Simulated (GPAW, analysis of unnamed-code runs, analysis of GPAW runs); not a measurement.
## Ti on the Ga site in GaAs: charge-transition level, PBE (GPAW)

Aim: the charge-transition level of the Ti on the Ga site in GaAs, to be set beside the measurement. Set-up: PBE, plane waves 500 eV, 32-site cell, PBE lattice, k: the single point 1/4 1/4 1/4 then 2x2x2 shifted, dielectric constants 10.9 and 12.9 (handbook). The model is a cell of 32 host atoms with 1 Ga taken out and 1 Ti put in. The level is the Fermi energy at which two charge states have equal formation energy, after a correction for the images of the charge. A local or semilocal functional is the cheapest first rung.

Measured beforehand: (+1/0) level below the conduction-band bottom: 0.9 eV, by DLTS; Ti(4+/3+) donor level, value from Fig. 2 (“Band-Edge Hydrostatic Deformation Potentials in III-V Semiconductors”, 1987, D. D. Nolte, W. Walukiewicz, and E. E. Haller). The calculation is set beside it at the end.

Program: GPAW 26.7.0. Level of theory: GPAW plane-wave PAW DFT, PBE; relaxation of all atoms of a defect supercell. Results are calculated unless marked as measured.

**1. Set-up**

The cell holds 32 atoms: 15 Ga, 1 Ti and 16 As. Cell: a = 9.988 Å, b = 9.988 Å, c = 9.988 Å, α = 109.5°, β = 109.5°, γ = 109.5°. It derives from GaAs (space group F-43m). Nearest the centre at fractional (0.250, 0.500, 0.250): Ti7 at 0.05 Å, As19 at 2.48 Å, As23 at 2.48 Å, As22 at 2.53 Å, As28 at 2.53 Å, Ga10 at 4.03 Å, Ga1 at 4.03 Å, Ga12 at 4.06 Å. The cell carries charge +1.

The host's primitive cell comes from a first run (GPAW plane-wave PAW DFT, PBE; relaxation of cell and atoms of a defect-free cell): vectors of 4.078, 4.078 and 4.078 Å. That is 23.97 Å³ an atom, 6.1 % over the diffraction cell's volume. The supercell is built on it.

**2. Relaxation, charge +1**

Every later number rests on the structure around the defect, so the atoms are relaxed at the host's lattice first.

Input file run.py:

```python
import numpy as np
from ase.io import read, write
from ase.parallel import parprint, world
from gpaw import GPAW, PW
from ase.optimize import BFGS

atoms = read('POSCAR')
calc = GPAW(mode=PW(500),
            xc='PBE',
            kpts=[[0.25, 0.25, 0.25]],
            charge=1,
            occupations={'name': 'fermi-dirac', 'width': 0.01},
            nbands=76,
            convergence={'density': 1e-05, 'forces': 0.001},
            maxiter=150,
            symmetry='off',
            txt='gpaw.txt')
atoms.calc = calc
opt = BFGS(atoms, trajectory='relax.traj', logfile='-')
done = opt.run(fmax=0.02, steps=80)
parprint('Converged:', done)
energy = atoms.get_potential_energy()
forces = atoms.get_forces()
parprint(f'Energy: {energy:.6f} eV, largest force {np.linalg.norm(forces, axis=1).max():.4f} eV/A')
calc.write('gs.gpw')
write('final.xyz', atoms)
for s in range(calc.get_number_of_spins()):
    parprint('Levels (eV), spin', s, calc.get_eigenvalues(kpt=0, spin=s)[-16:].round(3))
```

Input file POSCAR:

```
Ga Ti Ga As
 1.0000000000000000
    -5.7666910817914703    5.7666910817914712   -5.7666910817914774
     5.7666910817914729    5.7666910817914792    5.7666910817914951
     5.7666910817914765   -5.7666910817914800   -5.7666910817914951
 Ga  Ti  Ga  As 
   6   1   9  16
Direct
  0.0041585962058186  0.0057356809305381  0.0020150735415704
  0.0009112314014345  0.2485781974333317  0.7452067730590126
 -0.0024255511737382  0.4987926072813014  0.5033865038934207
 -0.0031622082134683  0.7529410212754027  0.2494622852666160
  0.2496732158220110  0.0022158410570605  0.7550969134916665
  0.2454018060223818  0.2454797356300554  0.4943957342728522
  0.2529951017515329  0.4982681088995926  0.2535528727273749
  0.2482820379164068  0.7532136957413076 -0.0023906727232880
  0.4945010742420112 -0.0015371311361930  0.4957588992271355
  0.4966714521548693  0.2527944424706005  0.2498631338550215
  0.4961002145159555  0.5004180821746508 -0.0043127002213337
  0.5016150374005572  0.7461419795077590  0.7472594702660962
  0.7487101431754835  0.0029595318717620  0.2540781173192983
  0.7441263972307874  0.2485853908939012 -0.0024272462701383
  0.7532663294477249  0.5022264257207217  0.7560301608642357
  0.7533592289693893  0.7495385812619745  0.4972969503290083
  0.0050421542633148  0.0046859184561107  0.7552287430161440
 -0.0031677673301348  0.2508530843444543  0.4956103849608914
  0.0018266167656818  0.5024079327185236  0.2468454404567751
 -0.0060440206736203  0.7478149512222443 -0.0030310619891010
  0.2539332428485507 -0.0018274398918802  0.5020983688104005
  0.2464374745911846  0.2440568301859071  0.2457354535065175
  0.2537087093702838  0.4979475896753655  0.0020760644054434
  0.2513691136501080  0.7530610222265566  0.7558113824596087
  0.5009051957665461  0.0048346554582977  0.2491849116511935
  0.4967402410745557  0.2446645430939128 -0.0052670447658613
  0.4941261924418705  0.4963916286692547  0.7481266145048702
  0.5059183439404087  0.7515889339648690  0.5026998176765088
  0.7444941248999261 -0.0006989922610915 -0.0031167986804155
  0.7539941193338876  0.2520481205898890  0.7482165214790513
  0.7550203599270398  0.5018506458663703  0.5050956456117602
  0.7456218071403767  0.7445555645240846  0.2484170285388775
```

Launch:

```console
OMP_NUM_THREADS=1 mpirun -n 4 gpaw python run.py > stdout
```

Log:

```text
__  _  _
 | _ |_)|_||  |
 |__||  | ||/\| - 26.7.0

Input parameters:
  mode=PW(ecut=500.0),
  charge=1,
  convergence={'density': 1e-05, 'forces': 0.001},
  kpts=KPoints(kpts=array([[0.25, 0.25, 0.25]])),
  maxiter=150,
  nbands=76,
  occupations=Occupations(name='fermi-dirac', width=0.01),
  symmetry=Symmetry(point_group=False, time_reversal=False),
  xc=XC(name='PBE')

Diagonalizing LCAO Hamiltonian
Converting LCAO to pw mode

                                 As
                               Ga

                                    Ga
                          As
                       Ga      As
                            ATi
                   As            As
                Ga  Ga        Ga  Ga
                        As             As
                      Ga            Ga
            As            As  As
                 As        Ga
               Ga              AGa
                       As    Ga
                    Ga
                        As  As
                          Ga

Atoms  # Å, Bohr magnetons
|    | symbol |         x |         y |         z |    initial magnetic moments |
|----|--------|-----------|-----------|-----------|-----------------------------|
|  0 |     Ga |  0.020715 |  0.045437 | -0.002526 | ( 0.0000,  0.0000,  0.0000) |
|  1 |     Ga |  5.725596 | -2.858649 | -2.869158 | ( 0.0000,  0.0000,  0.0000) |
|  2 |     Ga |  5.793245 | -0.040479 | -0.012504 | ( 0.0000,  0.0000,  0.0000) |
|  3 |     Ga |  5.798786 |  2.885171 |  2.921642 | ( 0.0000,  0.0000,  0.0000) |
|  4 |     Ga |  2.927400 | -2.901844 | -5.781421 | ( 0.0000,  0.0000,  0.0000) |
|  5 |     Ga |  2.851477 | -0.020265 | -2.850578 | ( 0.0000,  0.0000,  0.0000) |
|  6 |     Ti |  2.876575 |  2.870142 | -0.047747 | ( 0.0000,  0.0000,  0.0000) |
|  7 |     Ga |  2.897999 |  5.789103 |  2.925571 | ( 0.0000,  0.0000,  0.0000) |
|  8 |     Ga | -0.001611 | -0.016118 | -5.719388 | ( 0.0000,  0.0000,  0.0000) |
|  9 |     Ga |  0.034520 |  2.881055 | -2.847247 | ( 0.0000,  0.0000,  0.0000) |
| 10 |     Ga |  0.000030 |  5.771483 |  0.049770 | ( 0.0000,  0.0000,  0.0000) |
| 11 |     Ga |  5.719326 |  2.886215 | -2.899103 | ( 0.0000,  0.0000,  0.0000) |
| 12 |     Ga | -2.835323 |  2.869457 | -5.765703 | ( 0.0000,  0.0000,  0.0000) |
| 13 |     Ga | -2.871629 |  5.738659 | -2.843635 | ( 0.0000,  0.0000,  0.0000) |
| 14 |     Ga |  2.912123 |  2.880246 | -5.807462 | ( 0.0000,  0.0000,  0.0000) |
| 15 |     Ga |  2.845725 |  5.798990 | -2.889790 | ( 0.0000,  0.0000,  0.0000) |
| 16 |     As |  4.353117 | -4.299072 | -4.357225 | ( 0.0000,  0.0000,  0.0000) |
| 17 |     As |  4.322892 | -1.429707 | -1.393172 | ( 0.0000,  0.0000,  0.0000) |
| 18 |     As |  4.310179 |  1.484283 |  1.463216 | ( 0.0000,  0.0000,  0.0000) |
| 19 |     As |  4.329793 |  4.295043 |  4.364751 | ( 0.0000,  0.0000,  0.0000) |
| 20 |     As |  1.420553 | -1.441630 | -4.370339 | ( 0.0000,  0.0000,  0.0000) |
| 21 |     As |  1.403352 |  1.411449 | -1.430809 | ( 0.0000,  0.0000,  0.0000) |
| 22 |     As |  1.420422 |  4.322598 |  1.396478 | ( 0.0000,  0.0000,  0.0000) |
| 23 |     As |  7.251633 |  1.433708 | -1.465429 | ( 0.0000,  0.0000,  0.0000) |
| 24 |     As | -1.423713 |  1.479473 | -4.297658 | ( 0.0000,  0.0000,  0.0000) |
| 25 |     As | -1.484016 |  4.305826 | -1.423269 | ( 0.0000,  0.0000,  0.0000) |
| 26 |     As |  4.327279 |  1.397795 | -4.301151 | ( 0.0000,  0.0000,  0.0000) |
| 27 |     As |  4.315621 |  4.352741 | -1.482208 | ( 0.0000,  0.0000,  0.0000) |
| 28 |     As | -4.315272 |  4.307210 | -4.279325 | ( 0.0000,  0.0000,  0.0000) |
| 29 |     As |  1.420166 |  1.486801 | -7.209301 | ( 0.0000,  0.0000,  0.0000) |
| 30 |     As |  1.452779 |  4.335256 | -4.372682 | ( 0.0000,  0.0000,  0.0000) |
| 31 |     As |  1.426396 |  7.160848 | -1.438693 | ( 0.0000,  0.0000,  0.0000) |

Unit cell  # Å
| periodic |         x |         y |         z |  lengths |     angles |
|----------|-----------|-----------|-----------|----------|------------|
|      yes | -5.766691 |  5.766691 | -5.766691 | 9.988202 | 109.471221 |
|      yes |  5.766691 |  5.766691 |  5.766691 | 9.988202 | 109.471221 |
|      yes |  5.766691 | -5.766691 | -5.766691 | 9.988202 | 109.471221 |

Number of symmetries: 1
Symmetry operations  # r_c * U_cc + t_c -> r_c
|   | kind |            matrix            |
|---|------|------------------------------|
| 0 |  E   |  1, 0, 0,  0, 1, 0,  0, 0, 1 |

BZ-sampling:
  Number of BZ points: 1
  Number of IBZ points: 1

K-points  # in reciprocal-cell coordinates
|   |                                coordinates |     weight |
|---|--------------------------------------------|------------|
| 0 | (  0.25000000,   0.25000000,   0.25000000) | 1.00000000 |

Plane wave coefficients: 19512
Cutoff: 500.0 eV

Spin-components: 1 (collinear spins)
Bands:           76
Projectors:      161
Spin-degeneracy: 2
Datatype:        complex128

Density:
  Valence electrons: 137.0
  Components: 1
  Grid points: [54 54 54]
  Charge: 1.0  # |e|

Potential:
  Grid points: [54 54 54]

species:
  Ga:
    name:    Gallium
    Z:       31.0
    valence: 3
    core:    28
    charge:  0.0  # [|e|]
    compensation charges:
      type: gauss
      rc: 0.37  # [Å]
      lmax: 2
    cutoffs:
      filter: 2.06  # [Å]
      core: 4.17  # [Å]
    projectors
    | kind |    occ | energy [eV] | rcut [Å] |
    |------|--------|-------------|----------|
    |   4s |  2.000 |      -8.945 |    1.164 |
    |   4p |  1.000 |      -2.580 |    1.164 |
    |    s |        |      18.266 |    1.164 |
    |    p |        |      24.631 |    1.164 |
    |    d |        |       0.000 |    1.164 |

    Using partial waves for Ga as LCAO basis

  Ti:
    name:    Titanium
    Z:       22.0
    valence: 12
    core:    10
    charge:  0.0  # [|e|]
    compensation charges:
      type: gauss
      rc: 0.38  # [Å]
      lmax: 2
    cutoffs:
      filter: 2.23  # [Å]
      core: 1.02  # [Å]
    projectors
    | kind |    occ | energy [eV] | rcut [Å] |
    |------|--------|-------------|----------|
    |   3s |  2.000 |     -62.623 |    1.270 |
    |   4s |  2.000 |      -4.466 |    1.270 |
    |   3p |  6.000 |     -38.862 |    1.058 |
    |   4p |  0.000 |      -1.466 |    1.058 |
    |   3d |  2.000 |      -4.258 |    1.058 |
    |    d |        |      22.953 |    1.058 |

    Using partial waves for Ti as LCAO basis

  As:
    name:    Arsenic
    Z:       33.0
    valence: 5
    core:    28
    charge:  0.0  # [|e|]
    compensation charges:
      type: gauss
      rc: 0.33  # [Å]
      lmax: 2
    cutoffs:
      filter: 1.87  # [Å]
[...]
|  6 |     Ti |  2.885068 |  2.882879 |  0.005344 | ( 0.0000,  0.0000,  0.0000) |
[...]
Unit cell  # Å
| periodic |         x |         y |         z |  lengths |     angles |
|----------|-----------|-----------|-----------|----------|------------|
|      yes | -5.766691 |  5.766691 | -5.766691 | 9.988202 | 109.471221 |
|      yes |  5.766691 |  5.766691 |  5.766691 | 9.988202 | 109.471221 |
|      yes |  5.766691 | -5.766691 | -5.766691 | 9.988202 | 109.471221 |

Initialization done in: 0.775 s

convergence criteria:
- Maximum integral of absolute [dens]ity change: 1e-05 electrons / valence electron
- Maximum change in the atomic [forces] across last 2 cycles: 0.001 eV/Ang OR
Maximum error relative to the maximum force is below inf
- Maximum [total energy] change in last 3 cyles: 0.0005 eV / valence electron
- Maximum integral of absolute [eigenst]ate change: 4e-08 eV^2 / valence electron
maximum number of iterations: 150

SCF iterations
|iter     | |      energy | eigst |  dens |force |
|---------|-|-------------|-------|-------|------|
|iter:   1| | -138.456180c| -4.83 |       |      |
[...]
|iter:   4| | -138.456036c| -6.47 | -3.75 |      |
|iter:   5| | -138.456038c| -6.34 | -4.03 |      |
|iter:   6| | -138.456033c| -6.67 | -4.13 |      |
|iter:   7| | -138.456033c| -7.68c| -4.47 |      |
|iter:   8| | -138.456033c| -8.34c| -4.91 |      |
|iter:   9| | -138.456033c| -8.77c| -5.28c|-1.64 |
|iter:  10| | -138.456033c| -9.28c| -5.74c|-4.08c|

Converged in 10 steps
SCF loop duration: 16.628 s (1.663 s/step)
Energy contributions relative to reference atoms: (reference = -1800541.664818)

Energy contributions:
  Kinetic:         278.630013
  Coulomb:        -261.615599
  Zero:              0.234488
  External:          0.000000
  Xc:             -155.704936
  Entropy:          -0.000000
  Spinorbit:         0.000000
  ----------------------------
  Free energy:    -138.456033
  Extrapolated:   -138.456033

dipole moment: (11.781944, 70.253769, 8.679328)  # |e|*Ang

Fermi level: 4.123
Eigenvalues  # (at kpt = [0.250, 0.250, 0.250])
| band index |      eig [eV] | occ [0-2] |
|------------|---------------|-----------|
[...]
|        ... |               |           |
[...]
Gap: 1.199 eV
Transition (v -> c):
  (s=0, k=0, n=67, [0.25, 0.25, 0.25]) -> (s=0, k=0, n=68, [0.25, 0.25, 0.25])
No difference between direct/indirect transitions

Forces  # eV/Ang
|        x |        y |        z |
|----------|----------|----------|
[...]
Ga As

                                     Ga
                           As
                        Ga
                             As As
                             Ti
                 Ga As            As
                    Ga         Ga  Ga
                      Ga As          GaAs
             As            As As
                            Ga
                  As            As
               Ga            Ga  Ga
                       As
                     Ga
                         As As
                          Ga

Atoms  # Å, Bohr magnetons
|    | symbol |         x |         y |         z |    initial magnetic moments |
|----|--------|-----------|-----------|-----------|-----------------------------|
[...]
|  6 |     Ti |  2.884621 |  2.882818 |  0.005632 | ( 0.0000,  0.0000,  0.0000) |
[...]
|  8 |     Ga |  0.013863 |  0.010310 | -5.746022 | ( 0.0000,  0.0000,  0.0000) |
|  9 |     Ga | -0.008483 |  2.903077 | -2.890862 | ( 0.0000,  0.0000,  0.0000) |
| 10 |     Ga | -0.008729 |  5.779359 | -0.010662 | ( 0.0000,  0.0000,  0.0000) |
| 11 |     Ga |  5.777300 |  2.863889 | -2.889559 | ( 0.0000,  0.0000,  0.0000) |
| 12 |     Ga | -2.880857 |  2.879388 | -5.756757 | ( 0.0000,  0.0000,  0.0000) |
| 13 |     Ga | -2.901325 |  5.753658 | -2.867176 | ( 0.0000,  0.0000,  0.0000) |
| 14 |     Ga |  2.882888 |  2.882541 | -5.759694 | ( 0.0000,  0.0000,  0.0000) |
| 15 |     Ga |  2.868118 |  5.783019 | -2.892535 | ( 0.0000,  0.0000,  0.0000) |
[...]
| 24 |     As | -1.440491 |  1.448059 | -4.320003 | ( 0.0000,  0.0000,  0.0000) |
| 25 |     As | -1.445503 |  4.324615 | -1.435787 | ( 0.0000,  0.0000,  0.0000) |
| 26 |     As |  4.321021 |  1.441751 | -4.327376 | ( 0.0000,  0.0000,  0.0000) |
| 27 |     As |  4.320277 |  4.321609 | -1.433869 | ( 0.0000,  0.0000,  0.0000) |
| 28 |     As | -4.322032 |  4.314508 | -4.322256 | ( 0.0000,  0.0000,  0.0000) |
| 29 |     As |  1.444877 |  1.444235 | -7.195902 | ( 0.0000,  0.0000,  0.0000) |
| 30 |     As |  1.445712 |  4.324314 | -4.328977 | ( 0.0000,  0.0000,  0.0000) |
| 31 |     As |  1.446217 |  7.216302 | -1.431617 | ( 0.0000,  0.0000,  0.0000) |

Unit cell  # Å
| periodic |         x |         y |         z |  lengths |     angles |
|----------|-----------|-----------|-----------|----------|------------|
|      yes | -5.766691 |  5.766691 | -5.766691 | 9.988202 | 109.471221 |
|      yes |  5.766691 |  5.766691 |  5.766691 | 9.988202 | 109.471221 |
|      yes |  5.766691 | -5.766691 | -5.766691 | 9.988202 | 109.471221 |

Initialization done in: 0.762 s

convergence criteria:
- Maximum integral of absolute [dens]ity change: 1e-05 electrons / valence electron
- Maximum change in the atomic [forces] across last 2 cycles: 0.001 eV/Ang OR
Maximum error relative to the maximum force is below inf
- Maximum [total energy] change in last 3 cyles: 0.0005 eV / valence electron
- Maximum integral of absolute [eigenst]ate change: 4e-08 eV^2 / valence electron
maximum number of iterations: 150

SCF iterations
|iter     | |      energy | eigst |  dens |force |
|---------|-|-------------|-------|-------|------|
|iter:   1| | -138.456219c| -5.55 |       |      |
|iter:   2| | -138.456213c| -6.81 | -3.66 |      |
|iter:   3| | -138.456190c| -6.56 | -3.72 |      |
|iter:   4| | -138.456187c| -7.00 | -4.04 |      |
|iter:   5| | -138.456188c| -6.79 | -4.40 |      |
|iter:   6| | -138.456186c| -7.15 | -4.41 |      |
|iter:   7| | -138.456186c| -7.83c| -4.75 |      |
|iter:   8| | -138.456186c| -7.99c| -5.19c|-1.81 |
|iter:   9| | -138.456186c| -8.96c| -5.49c|-3.71c|

Converged in 9 steps
SCF loop duration: 14.725 s (1.636 s/step)
Energy contributions relative to reference atoms: (reference = -1800541.664818)

Energy contributions:
  Kinetic:         278.628174
  Coulomb:        -261.614054
  Zero:              0.234477
  External:          0.000000
  Xc:             -155.704784
  Entropy:          -0.000000
  Spinorbit:         0.000000
  ----------------------------
  Free energy:    -138.456186
  Extrapolated:   -138.456186

dipole moment: (-55.827373, 61.610882, -58.852742)  # |e|*Ang

Fermi level: 4.123
Eigenvalues  # (at kpt = [0.250, 0.250, 0.250])
| band index |      eig [eV] | occ [0-2] |
|------------|---------------|-----------|
[...]
|        ... |               |           |
[...]
|         68 |         4.986 |     0.000 |
|         69 |         4.987 |     0.000 |
|         70 |         5.688 |     0.000 |
|         71 |         5.689 |     0.000 |
|         72 |         5.691 |     0.000 |
|         73 |         5.909 |     0.000 |
|         74 |         5.909 |     0.000 |
|         75 |         5.910 |     0.000 |

Gap: 1.198 eV
Transition (v -> c):
  (s=0, k=0, n=67, [0.25, 0.25, 0.25]) -> (s=0, k=0, n=68, [0.25, 0.25, 0.25])
No difference between direct/indirect transitions

Forces  # eV/Ang
|        x |        y |        z |
|----------|----------|----------|
[...]
|  0.00019 | -0.01094 | -0.00606 |  # As  24
| -0.00704 | -0.00520 |  0.00918 |  # As  25
| -0.00146 |  0.01035 |  0.00371 |  # As  26
| -0.00229 |  0.00100 | -0.00159 |  # As  27
| -0.00144 |  0.01018 | -0.00034 |  # As  28
|  0.00844 |  0.00402 |  0.00051 |  # As  29
|  0.00742 | -0.00139 |  0.00600 |  # As  30
|  0.01138 | -0.00037 | -0.00422 |  # As  31

# Writing to gs.gpw (mode='')
```

It took 5.1 min on 4 MPI ranks of Arm Neoverse V1, shared host; peak memory 1.2 GiB; 21 min of CPU time.

(Continued in part 2 of 4.)

[Logs are printed without paths, hosts, clocks, repeated set-up lines and the standing remarks that a program may print on its own settings, such as how far it seeks lower states.]

[Hosts, paths, dates, database ids (printed as entryN), source tags and the programs' standing remarks are cut or masked in the printed files.]

[For some hosts the program warned that the k-mesh of the response run may be too coarse for force constants and the static dielectric constant; such warnings are not shown here.]
